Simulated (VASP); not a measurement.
# NiSe2 in VASP: how settings move the LDA single point

Aim: see what changed inputs do to the LDA single point of NiSe2 in the fluorite structure. This is a trial cell built on a prototype, not taken from a measured structure, and it needn't be the compound's ground state.

Code: VASP 6.6.1. PAW datasets, plane waves. The structure was generated, not taken from experiment, and needn't be the ground state; spin polarisation is off (in the reference).

### Step 1. The cell

The cell comes from an earlier relaxation with r2SCAN in another program. Some of the altered inputs switch spin polarisation on.

The symmetry is Fm-3m (No. 225, cubic); conventional cell a = 6.006 Å, 18.05 Å³ an atom. Around Ni lie 8 Se at 2.60 Å; around Se lie 4 Ni at 2.60 Å.

Coordinates:

```cif
data_structure
_symmetry_space_group_name_H-M 'P 1'
_symmetry_Int_Tables_number 1
_cell_length_a 4.2466
_cell_length_b 4.2466
_cell_length_c 4.2466
_cell_angle_alpha 60.000
_cell_angle_beta 60.000
_cell_angle_gamma 60.000
_cell_volume 54.15
loop_
_atom_site_label
_atom_site_type_symbol
_atom_site_fract_x
_atom_site_fract_y
_atom_site_fract_z
_atom_site_occupancy
Ni1 Ni 0.00000 0.00000 0.00000 1
Se1 Se 0.25000 0.25000 0.25000 1
Se2 Se 0.75000 0.75000 0.75000 1
```

### Step 2. The reference run

File INCAR:

```
ENCUT = 520.000000
SIGMA = 0.020000
EDIFF = 1.00e-07
GGA = CA
PREC = Accurate
IBRION = -1
ISIF = 2
ISMEAR = -1
NBANDS = 18
NELM = 120
NSW = 0
LASPH = .TRUE.
LCHARG = .FALSE.
LWAVE = .FALSE.
LREAL = .FALSE.
```

File KPOINTS:

```
KPOINTS created by Atomic Simulation Environment
0
Gamma
8 8 8
0 0 0
```

File POSCAR:

```
Ni Se
 1.0000000000000000
     0.0000000000000000    3.0028279742594504    3.0028279742594504
     3.0028279742594504    0.0000000000000000    3.0028279742594504
     3.0028279742594504    3.0028279742594504    0.0000000000000000
 Ni  Se
   1   2
Cartesian
 -0.0000000000000000  0.0000000000000000  0.0000000000000000
  1.5014139871297252  1.5014139871297252  1.5014139871297252
  4.5042419613891758  4.5042419613891758  4.5042419613891758
```

A file KPOINTS_OPT adds named points for the levels; it doesn't enter the self-consistent loop.

Potentials: the recommended LDA PAW datasets, 22 valence electrons.

Run with:

```console
$ mpirun -np 1 vasp_std
```

The closing lines of the self-consistent loop in OSZICAR:

```text
DAV:  15    -0.148521354286E+02    0.44717E-06   -0.13269E-06  1458   0.144E-02    0.455E-03
DAV:  16    -0.148521352528E+02    0.17571E-06   -0.53784E-07   950   0.110E-02    0.165E-04
DAV:  17    -0.148521352564E+02   -0.35209E-08   -0.62130E-08   568   0.157E-03
   1 F= -.14852135E+02 E0= -.14850023E+02  d E =-.422457E-02
```

Wall time 29 s (1 MPI rank of Intel Xeon Platinum 8488C, shared host); peak memory 0.18 GiB.

Values of the reference: energy (σ→0) -14.8500 eV, pressure -6.13 GPa, gap on the mesh -2.00 eV.

### Step 3. Try 1

Changes to INCAR since step 2:

```diff
@@ -9,3 +9,2 @@
 NBANDS = 18
-NELM = 120
 NSW = 0
@@ -15 +14,5 @@
 LREAL = .FALSE.
+ISPIN = 2
+MAGMOM = 2 2 2
+AMIX = 0.2
+NELM = 75
```

KPOINTS is that of step 2.

POSCAR is that of step 2.

Run with:

```console
$ mpirun -np 1 vasp_std
```

Printed to the terminal (iteration lines stand in OSZICAR):

```text
POSCAR found type information on POSCAR NiSe
 POSCAR found :  2 types and       3 ions
 LDA part: xc-table for (Slater(with rela. corr.)+CA(PZ))
 , standard interpolation
 POSCAR, INCAR and KPOINTS ok, starting setup
 FFT: planning ... GRIDC
 FFT: planning ... GRID_SOFT
 FFT: planning ... GRID
 WAVECAR not read
 entering main loop
```

OSZICAR:

```text
N       E                     dE             d eps       ncg     rms          rms(c)
DAV:   1     0.130222971455E+03    0.13022E+03   -0.97789E+03  2088   0.123E+03
DAV:   2    -0.341792702784E+01   -0.13364E+03   -0.12694E+03  2286   0.254E+02
DAV:   3    -0.142981893054E+02   -0.10880E+02   -0.10505E+02  2530   0.770E+01
DAV:   4    -0.145431836738E+02   -0.24499E+00   -0.24362E+00  2472   0.112E+01
DAV:   5    -0.145471280128E+02   -0.39443E-02   -0.39426E-02  2716   0.150E+00    0.156E+01
DAV:   6    -0.157144118256E+02   -0.11673E+01   -0.12101E+01  2258   0.630E+01    0.168E+01
DAV:   7    -0.147118186116E+02    0.10026E+01   -0.26908E+00  2314   0.365E+01    0.789E+00
DAV:   8    -0.149083077006E+02   -0.19649E+00   -0.10203E+00  2708   0.155E+01    0.443E+00
DAV:   9    -0.148436478467E+02    0.64660E-01   -0.40315E-01  2436   0.945E+00    0.206E+00
DAV:  10    -0.148536629693E+02   -0.10015E-01   -0.63924E-02  2556   0.410E+00    0.947E-01
DAV:  11    -0.148526422830E+02    0.10207E-02   -0.72927E-03  2426   0.890E-01    0.477E-01
DAV:  12    -0.148520240988E+02    0.61818E-03   -0.58104E-03  2746   0.104E+00    0.192E-01
DAV:  13    -0.148520659825E+02   -0.41884E-04   -0.84769E-04  2276   0.201E-01    0.122E-01
DAV:  14    -0.148520848943E+02   -0.18912E-04   -0.13936E-04  2658   0.138E-01    0.710E-02
DAV:  15    -0.148521091789E+02   -0.24285E-04   -0.76752E-05  2756   0.111E-01    0.377E-02
DAV:  16    -0.148521248359E+02   -0.15657E-04   -0.29533E-05  2856   0.751E-02    0.265E-02
DAV:  17    -0.148521297445E+02   -0.49086E-05   -0.18224E-05  2492   0.560E-02    0.126E-02
DAV:  18    -0.148521324781E+02   -0.27336E-05   -0.53205E-06  2688   0.269E-02    0.958E-03
DAV:  19    -0.148521327487E+02   -0.27063E-06   -0.14050E-07  1330   0.460E-03    0.995E-03
DAV:  20    -0.148521323763E+02    0.37242E-06   -0.12056E-07  1108   0.555E-03    0.110E-02
DAV:  21    -0.148521341187E+02   -0.17424E-05   -0.34481E-06  2098   0.296E-02    0.562E-03
DAV:  22    -0.148521350184E+02   -0.89967E-06   -0.49044E-06  2300   0.332E-02    0.153E-03
DAV:  23    -0.148521351483E+02   -0.12994E-06   -0.20307E-06  2856   0.191E-02    0.203E-03
DAV:  24    -0.148521352491E+02   -0.10077E-06   -0.27607E-07  1824   0.674E-03    0.384E-04
DAV:  25    -0.148521352533E+02   -0.41930E-08   -0.14139E-08  1074   0.102E-03
   1 F= -.14852135E+02 E0= -.14850023E+02  d E =-.422468E-02  mag=     0.0002
```

Parts of OUTCAR:

```text
k-points           NKPTS =     29   k-points in BZ     NKDIM =     29   number of bands    NBANDS=     18

   NELECT =      22.0000    total number of electrons

   dimension x,y,z NGX =    32 NGY =   32 NGZ =   32
   dimension x,y,z NGXF=    64 NGYF=   64 NGZF=   64

  energy-cutoff  :      520.00
  volume of cell :       54.15
      direct lattice vectors                 reciprocal lattice vectors
     0.000000000  3.002827974  3.002827974    -0.166509705  0.166509705  0.166509705
     3.002827974  0.000000000  3.002827974     0.166509705 -0.166509705  0.166509705
     3.002827974  3.002827974  0.000000000     0.166509705  0.166509705 -0.166509705

 k-points in reciprocal lattice and weights: KPOINTS created by Atomic Simulation Env
   0.00000000  0.00000000  0.00000000       0.002
   0.12500000  0.00000000  0.00000000       0.016
   0.25000000  0.00000000  0.00000000       0.016
   0.37500000  0.00000000  0.00000000       0.016
   0.50000000  0.00000000  0.00000000       0.008
   0.12500000  0.12500000  0.00000000       0.012
   0.25000000  0.12500000  0.00000000       0.047
   0.37500000  0.12500000  0.00000000       0.047
[... 21 more k-points ...]

 E-fermi :   6.3795

 k-point     1 :       0.0000    0.0000    0.0000
  band No.  band energies     occupation
      1      -9.7212      1.00000
      2      -4.9242      1.00000
      3       1.1666      1.00000
      4       1.1666      1.00000
      5       1.1666      1.00000
      6       4.2833      1.00000
      7       4.2833      1.00000
      8       5.8890      1.00000
      9       5.8890      1.00000
     10       5.8890      1.00000
     11       6.1407      0.99999
     12       6.1407      0.99999
     13       6.1407      0.99999
     14       9.8501      0.00000
     15       9.8501      0.00000
     16       9.8501      0.00000
     17      10.1509      0.00000
     18      13.5735      0.00000

 k-point     2 :       0.1250    0.0000    0.0000
  band No.  band energies     occupation
      1      -9.5790      1.00000
      2      -5.1969      1.00000
      3       1.2407      1.00000
      4       1.2407      1.00000
      5       1.4329      1.00000
      6       4.1478      1.00000
      7       4.1478      1.00000
      8       4.8354      1.00000
      9       5.4826      1.00000
     10       5.4826      1.00000
     11       6.1845      0.99994
     12       6.2782      0.99371
     13       6.2782      0.99371
     14       9.9860      0.00000
     15      10.2618      0.00000
     16      10.2618      0.00000
     17      11.1859      0.00000
     18      14.1178      0.00000

[... the tables of k-points 3 to 29 left out ...]

  Total       -2.0740933     -2.0740933     -2.0740933      0.0000000      0.0000000      0.0000000
  in kB      -61.3645443    -61.3645443    -61.3645443      0.0000000      0.0000000      0.0000000
  external PRESSURE =     -61.3645443 kB  Pullay stress =       0.0000000 kB

 POSITION                                       TOTAL-FORCE (eV/Angst)
 -----------------------------------------------------------------------------------
      0.00000      0.00000      0.00000        -0.000000      0.000000     -0.000000
      1.50141      1.50141      1.50141         0.000000      0.000000      0.000000
      4.50424      4.50424      4.50424        -0.000000     -0.000000     -0.000000
 -----------------------------------------------------------------------------------
    total drift:                                0.000000     -0.000000      0.000000

  FREE ENERGIE OF THE ION-ELECTRON SYSTEM (eV)
  ---------------------------------------------------
  free  energy   TOTEN  =       -14.8521352533 eV

  energy  without entropy=      -14.8479105694  energy(sigma->0) =      -14.85002291
```

Wall time 79 s (1 MPI rank of Intel Xeon Platinum 8488C, shared host); peak memory 0.18 GiB.

Changed: ISPIN = 2, MAGMOM = 2 2 2, AMIX = 0.2, NELM = 75. VASP runs to the end. Against the reference the energy moves by less than 0.1 meV/atom. The run starts with moments and ends with 0.00 μB a cell: no net moment is left.

### Step 4. Try 2

Changes to INCAR since step 2:

```diff
@@ -9,3 +9,2 @@
 NBANDS = 18
-NELM = 120
 NSW = 0
@@ -15 +14,3 @@
 LREAL = .FALSE.
+NELM = 70
+NELECT = 18
```

KPOINTS is that of step 2.

POSCAR is that of step 2.

Run with:

```console
$ mpirun -np 1 vasp_std
```

Printed to the terminal (iteration lines stand in OSZICAR):

```text
POSCAR found type information on POSCAR NiSe
 POSCAR found :  2 types and       3 ions
 LDA part: xc-table for (Slater(with rela. corr.)+CA(PZ))
 , standard interpolation
 POSCAR, INCAR and KPOINTS ok, starting setup
 FFT: planning ... GRIDC
 FFT: planning ... GRID_SOFT
 FFT: planning ... GRID
 WAVECAR not read
 entering main loop
 the old and the new charge density differ
    0.341E+01
```

OSZICAR:

```text
N       E                     dE             d eps       ncg     rms          rms(c)
DAV:   1     0.689186698290E+02    0.68919E+02   -0.73895E+03  1044   0.946E+02
DAV:   2    -0.321242891264E+02   -0.10104E+03   -0.91569E+02  1172   0.198E+02
DAV:   3    -0.409106270299E+02   -0.87863E+01   -0.83152E+01  1246   0.615E+01
DAV:   4    -0.411133608551E+02   -0.20273E+00   -0.20089E+00  1258   0.919E+00
DAV:   5    -0.411167325164E+02   -0.33717E-02   -0.33713E-02  1350   0.132E+00    0.341E+01
DAV:   6    -0.919695009068E+02   -0.50853E+02   -0.14559E+02  1122   0.285E+02    0.913E+01
DAV:   7    -0.509365209116E+02    0.41033E+02   -0.42996E+01  1114   0.664E+01    0.303E+01
DAV:   8    -0.348853985810E+02    0.16051E+02   -0.15347E+01  1266   0.783E+01    0.117E+01
DAV:   9    -0.341338999910E+02    0.75150E+00   -0.49737E+00  1390   0.407E+01    0.124E+01
DAV:  10    -0.335380585848E+02    0.59584E+00   -0.36321E+00  1316   0.244E+01    0.416E+00
DAV:  11    -0.334384734884E+02    0.99585E-01   -0.17780E-01  1508   0.602E+00    0.152E+00
DAV:  12    -0.334378567756E+02    0.61671E-03   -0.32076E-02  1364   0.142E+00    0.541E-01
DAV:  13    -0.334368239575E+02    0.10328E-02   -0.72457E-03  1370   0.118E+00    0.289E-01
DAV:  14    -0.334376533609E+02   -0.82940E-03   -0.49623E-03  1246   0.114E+00    0.433E-01
DAV:  15    -0.334363928929E+02    0.12605E-02   -0.12205E-03  1206   0.586E-01    0.700E-02
DAV:  16    -0.334363653626E+02    0.27530E-04   -0.12777E-04  1510   0.113E-01    0.927E-03
DAV:  17    -0.334363683730E+02   -0.30104E-05   -0.14803E-05  1196   0.227E-02    0.151E-02
DAV:  18    -0.334363665944E+02    0.17785E-05   -0.13700E-06  1474   0.167E-02    0.273E-03
DAV:  19    -0.334363665842E+02    0.10249E-07   -0.31546E-07  1048   0.322E-03
   1 F= -.33436367E+02 E0= -.33434597E+02  d E =-.353860E-02
```

From OUTCAR:

```text
k-points           NKPTS =     29   k-points in BZ     NKDIM =     29   number of bands    NBANDS=     18

   NELECT =      18.0000    total number of electrons

   dimension x,y,z NGX =    32 NGY =   32 NGZ =   32
   dimension x,y,z NGXF=    64 NGYF=   64 NGZF=   64

  energy-cutoff  :      520.00
  volume of cell :       54.15
      direct lattice vectors                 reciprocal lattice vectors
     0.000000000  3.002827974  3.002827974    -0.166509705  0.166509705  0.166509705
     3.002827974  0.000000000  3.002827974     0.166509705 -0.166509705  0.166509705
     3.002827974  3.002827974  0.000000000     0.166509705  0.166509705 -0.166509705

 k-points in reciprocal lattice and weights: KPOINTS created by Atomic Simulation Env
   0.00000000  0.00000000  0.00000000       0.002
   0.12500000  0.00000000  0.00000000       0.016
   0.25000000  0.00000000  0.00000000       0.016
   0.37500000  0.00000000  0.00000000       0.016
   0.50000000  0.00000000  0.00000000       0.008
   0.12500000  0.12500000  0.00000000       0.012
   0.25000000  0.12500000  0.00000000       0.047
   0.37500000  0.12500000  0.00000000       0.047
[... 21 more k-points ...]

 E-fermi :   3.2115

 k-point     1 :       0.0000    0.0000    0.0000
  band No.  band energies     occupation
      1      -9.9585      2.00000
      2      -5.7468      2.00000
      3       0.5672      2.00000
      4       0.5672      2.00000
      5       0.5672      2.00000
      6       2.5359      2.00000
      7       2.5359      2.00000
      8       4.5764      0.00000
      9       4.5764      0.00000
     10       4.5764      0.00000
     11       5.5919      0.00000
     12       5.5919      0.00000
     13       5.5919      0.00000
     14      10.1399      0.00000
     15      10.8228      0.00000
     16      10.8228      0.00000
     17      10.8228      0.00000
     18      13.9123      0.00000

 k-point     2 :       0.1250    0.0000    0.0000
  band No.  band energies     occupation
      1      -9.8282      2.00000
      2      -5.9751      2.00000
      3       0.6386      2.00000
      4       0.6386      2.00000
      5       0.8433      2.00000
      6       2.5078      2.00000
      7       2.5078      2.00000
      8       3.9199      0.00000
      9       4.3923      0.00000
     10       4.3923      0.00000
     11       5.4111      0.00000
     12       5.4723      0.00000
     13       5.4723      0.00000
     14      10.4498      0.00000
     15      11.1642      0.00000
     16      11.1642      0.00000
     17      11.5957      0.00000
     18      14.4373      0.00000

[... the tables of k-points 3 to 29 left out ...]

  Total      -50.8464695    -50.8464695    -50.8464695      0.0000000     -0.0000000      0.0000000
  in kB    -1504.3539488  -1504.3539488  -1504.3539488      0.0000000     -0.0000000      0.0000000
  external PRESSURE =   -1504.3539488 kB  Pullay stress =       0.0000000 kB

 POSITION                                       TOTAL-FORCE (eV/Angst)
 -----------------------------------------------------------------------------------
      0.00000      0.00000      0.00000         0.000000     -0.000000      0.000000
      1.50141      1.50141      1.50141        -0.000000      0.000000      0.000000
      4.50424      4.50424      4.50424         0.000000     -0.000000     -0.000000
 -----------------------------------------------------------------------------------
    total drift:                                0.000000     -0.000000      0.000000

  FREE ENERGIE OF THE ION-ELECTRON SYSTEM (eV)
  ---------------------------------------------------
  free  energy   TOTEN  =       -33.4363665842 eV

  energy  without entropy=      -33.4328279861  energy(sigma->0) =      -33.43459729
```

Wall time 36 s (1 MPI rank of Intel Xeon Platinum 8488C, shared host); peak memory 0.17 GiB.

Changed: NELECT = 18. The run ends normally. Its total energy is on another scale than the reference's; the pressure goes from -6.1 to -150.4 GPa, the gap on the mesh goes from -2.00 to -1.85 eV.

NELECT differs from the neutral count by several electrons, so the cell is strongly charged and a uniform background makes up the difference. The result is off the reference.

The cure: remove NELECT for a neutral crystal.

### Step 5. All runs together

| run | changed | ending | energy change (meV/atom) | pressure (GPa) | gap on the mesh (eV; negative: overlap) | electronic steps | time | usable |
| --- | --- | --- | --- | --- | --- | --- | --- | --- |
| ref. | – | converged | 0 | -6.1 | -2.00 | 17 | 29 s | yes |
| 1 | ISPIN = 2, MAGMOM = 2 2 2, AMIX = 0.2, NELM = 75 | converged | 0.0 | -6.1 | – | 25 | 79 s | yes |
| 2 | NELECT = 18 | converged | – | -150.4 | -1.85 | 19 | 36 s | no |

**Reading.** Of 2 altered inputs, 1 ended normally on a faulty or unsound input, 1 gave usable results.
